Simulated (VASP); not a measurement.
# AlAs (strained zincblende), r²SCAN single-point calculation: the unnamed code's output and VASP's

```
CELL_PARAMETERS angstrom
-0.01419 2.83892 2.83892
2.83892 -0.01419 2.83892
2.82473 2.82473 0.00000
ATOMIC_POSITIONS crystal
Al 0.99929 0.99929 0.00071
As 0.25071 0.25071 0.24929
```

The unnamed code printed

```
SCF 1 converged in 6 iterations: F = -5406.242631 eV  dr2 = 3.16e-9
  greatest PAW one-centre occupation: 0.999 electrons in one spin orbital (limit 2), on the As atom at site 1 (counted from 0), in its partial waves of l = 2
NSCF: frozen V_eff on 6 k-points
SCF converged after 6 iterations
Free energy (F): -5406.242631 eV
Harris-Foulkes:  -5406.242631 eV  (|F-HF|=1.32e-9)
Internal energy: -5406.242631 eV  (E = F + TS)
E sigma→0 (E₀):  -5406.242631 eV
Fermi energy:    6.101323 eV
--- Per-component energies (eV) ---
  E_band       = -278.689345
  E_kinetic    = 126.842420
  E_local      = -2122.727195  (includes V_loc(G=0)·N_el)
  E_nonlocal   = -660.211946
  E_hartree    = 1135.819345
  E_xc         = -111.231144
  E_vxc        = -115.690606  (∫ρ·V_xc dr)
  E_paw        = -2321.247305  (= ΣΔE_a)
  E_vpaw       = 215.910728  (= ΣTr[D̂ρ^β])
  E_aug_tail   = -0.000007  (compensation charges beyond the density's cutoff)
  E_vtau       = 5.546759  (kinetic-family band-sum trace: ∫τ·v_τ [+ j·A + Jᵃ·Aᵃ] dr)
  E_ewald      = -1451.969283
  E_core_change = -1.517516  (= ΣΔE_core)
  E_smearing   = -0.000000  (= −TS)
  E_closure    = -0.000000  (closes the sum)
  Σ components = -5406.242631   (vs F -5406.242631, Δ=0.00e0)
--- Forces (eV/Å), atoms counted from 1 ---
  atom   1  Al     0.00000000     0.00000000    -0.00019766
  atom   2  As     0.00000000    -0.00000000     0.00019080
  max |Σ_I F_I| component: 6.86e-6 eV/Å
--- Stress (GPa, compression-positive) ---
        0.006576       0.582846      -0.000000
        0.582846       0.006576      -0.000000
       -0.000000      -0.000000       0.001128
  P = ⅓ Tr σ = 0.0048 GPa (0.048 kbar)
--- Band table (eV; the first three rows and the last of 95) ---
  k-point 0: bands = ["-28.9009", "-28.9002", "-28.8994", "-28.8872", "-28.8871", "-6.2095", "6.0171", "6.0580", "6.1013", "8.6860", "10.7077", "10.7700", "10.8240"]
  k-point 1: bands = ["-28.9007", "-28.9001", "-28.8993", "-28.8871", "-28.8870", "-6.0498", "4.7034", "5.8543", "5.9051", "9.3381", "11.0051", "11.0789", "11.2687"]
  k-point 2: bands = ["-28.9003", "-28.8999", "-28.8991", "-28.8871", "-28.8869", "-5.6067", "2.6897", "5.5301", "5.5714", "9.1241", "11.3703", "11.4226", "13.1050"]
  k-point 94: bands = ["-28.9011", "-28.8987", "-28.8973", "-28.8877", "-28.8862", "-4.1777", "0.5563", "3.7776", "3.8965", "7.8667", "8.7575", "17.1604", "17.2018"]
```

Each program uses its own PAW datasets. VASP's cell holds 8 valence electrons and the unnamed code's 18. The unnamed code's stress includes a Pulay correction; VASP's doesn't.

Q: What does VASP give for the same cell and level of theory?

A: gap between bands v and c 1.76 eV; least direct gap 2.58 eV; pressure 0.0 GPa.

From OUTCAR

```
k-points           NKPTS =     95   k-points in BZ     NKDIM =     95   number of bands    NBANDS=     11

   NELECT =       8.0000    total number of electrons

   dimension x,y,z NGX =    30 NGY =   30 NGZ =   30
   dimension x,y,z NGXF=    60 NGYF=   60 NGZF=   60

  energy-cutoff  :      520.00
  volume of cell :       45.76
      direct lattice vectors                 reciprocal lattice vectors
    -0.014194623  2.838924638  2.838924638    -0.175246793  0.175246793  0.176123027
     2.838924638 -0.014194623  2.838924638     0.175246793 -0.175246793  0.176123027
     2.824730015  2.824730015  0.000000000     0.177008067  0.177008067 -0.176123027

 k-points in reciprocal lattice and weights: KPOINTS created by Atomic Simulation Env
   0.00000000  0.00000000  0.00000000       0.002
   0.12500000 -0.00000000  0.00000000       0.008
   0.25000000 -0.00000000  0.00000000       0.008
   0.37500000 -0.00000000  0.00000000       0.008
   0.50000000 -0.00000000  0.00000000       0.004
   0.12500000  0.12500000  0.00000000       0.004
   0.25000000  0.12500000  0.00000000       0.008
   0.37500000  0.12500000  0.00000000       0.008
   ...

 E-fermi :   3.7122

 k-point     1 :       0.0000    0.0000    0.0000
  band No.  band energies     occupation
      1      -8.6789      2.00000
      2       3.5474      2.00000
      3       3.5885      2.00000
      4       3.6320      2.00000
      5       6.2152      0.00000
      6       8.2256      0.00000
      7       8.2877      0.00000
      8       8.3415      0.00000
      9      13.0922      0.00000
     10      13.0937      0.00000
     11      13.2809      0.00000

 k-point     2 :       0.1250   -0.0000    0.0000
  band No.  band energies     occupation
      1      -8.5219      2.00000
      2       2.1736      2.00000
      3       3.4171      2.00000
      4       3.4696      2.00000
      5       6.9249      0.00000
      6       8.5536      0.00000
      7       8.6272      0.00000
      8       8.6930      0.00000
      9      12.5057      0.00000
     10      12.5333      0.00000
     11      13.9883      0.00000

 k-point     3 :       0.2500   -0.0000    0.0000
  band No.  band energies     occupation
      1      -8.0870      2.00000
      2       0.1679      2.00000
      3       3.1015      2.00000
      4       3.1449      2.00000
      5       6.7256      0.00000
      6       8.9163      0.00000
      7       8.9703      0.00000
      8      10.5730      0.00000
      9      12.4002      0.00000
     10      12.4767      0.00000
     11      13.7554      0.00000

 k-point     4 :       0.3750   -0.0000    0.0000
  band No.  band energies     occupation
      1      -7.5269      2.00000
      2      -1.4262      2.00000
      3       2.8465      2.00000
      4       2.8821      2.00000
      5       6.3783      0.00000
      6       8.8104      0.00000
      7       8.8509      0.00000
      8      11.9309      0.00000
      9      13.7245      0.00000
     10      13.8519      0.00000
     11      14.0996      0.00000

 k-point     5 :       0.5000   -0.0000    0.0000
  band No.  band energies     occupation
      1      -7.2295      2.00000
      2      -2.0785      2.00000
      3       2.7533      2.00000
      4       2.7859      2.00000
      5       6.2479      0.00000
      6       8.6929      0.00000
      7       8.7323      0.00000
      8      11.9975      0.00000
      9      15.5350      0.00000
     10      15.8444      0.00000
     11      15.9508      0.00000

 k-point     6 :       0.1250    0.1250    0.0000
  band No.  band energies     occupation
      1      -8.4672      2.00000
      2       2.2678      2.00000
      3       3.0395      2.00000
      4       3.1357      2.00000
      5       7.5225      0.00000
      6       7.6950      0.00000
      7       9.0703      0.00000
      8       9.1636      0.00000
      9      11.4818      0.00000
     10      13.3834      0.00000
     11      14.3812      0.00000

 k-point     7 :       0.2500    0.1250    0.0000
  band No.  band energies     occupation
      1      -8.1207      2.00000
      2       0.6992      2.00000
      3       2.7352      2.00000
      4       2.7442      2.00000
      5       7.4139      0.00000
      6       8.1390      0.00000
      7       9.6800      0.00000
      8       9.7875      0.00000
      9      11.7082      0.00000
     10      13.4934      0.00000
     11      15.0404      0.00000

 k-point     8 :       0.3750    0.1250    0.0000
  band No.  band energies     occupation
      1      -7.5870      2.00000
      2      -0.9326      2.00000
      3       2.2820      2.00000
      4       2.5126      2.00000
      5       7.1418      0.00000
      6       8.5672      0.00000
      7       9.7368      0.00000
      8      10.2251      0.00000
      9      13.4221      0.00000
     10      14.5998      0.00000
     11      14.8332      0.00000

 ...

  Total       -0.0097628     -0.0097628     -0.0112822      0.1672991      0.0000000      0.0000000
  in kB       -0.3418250     -0.3418250     -0.3950247      5.8576498      0.0000000      0.0000000
  external PRESSURE =      -0.3595582 kB  Pullay stress =       0.0000000 kB

 POSITION                                       TOTAL-FORCE (eV/Angst)
 -----------------------------------------------------------------------------------
      2.82473      2.82473      5.67382         0.000000      0.000000     -0.000120
      1.41237      1.41237      1.42349         0.000000      0.000000      0.000120
 -----------------------------------------------------------------------------------
    total drift:                               -0.000002     -0.000002      0.000353

  FREE ENERGIE OF THE ION-ELECTRON SYSTEM (eV)
  ---------------------------------------------------
  free  energy   TOTEN  =       -22.6945513380 eV

  energy  without entropy=      -22.6945513380  energy(sigma->0) =      -22.69455134
```

Timing: the r2SCAN single point behind this (2 atoms in its input) took 2.5 min of wall time on one MPI rank of Intel Xeon Platinum 8488C. Launch command: `mpirun -np 1 vasp_std`. The host was shared with other jobs.
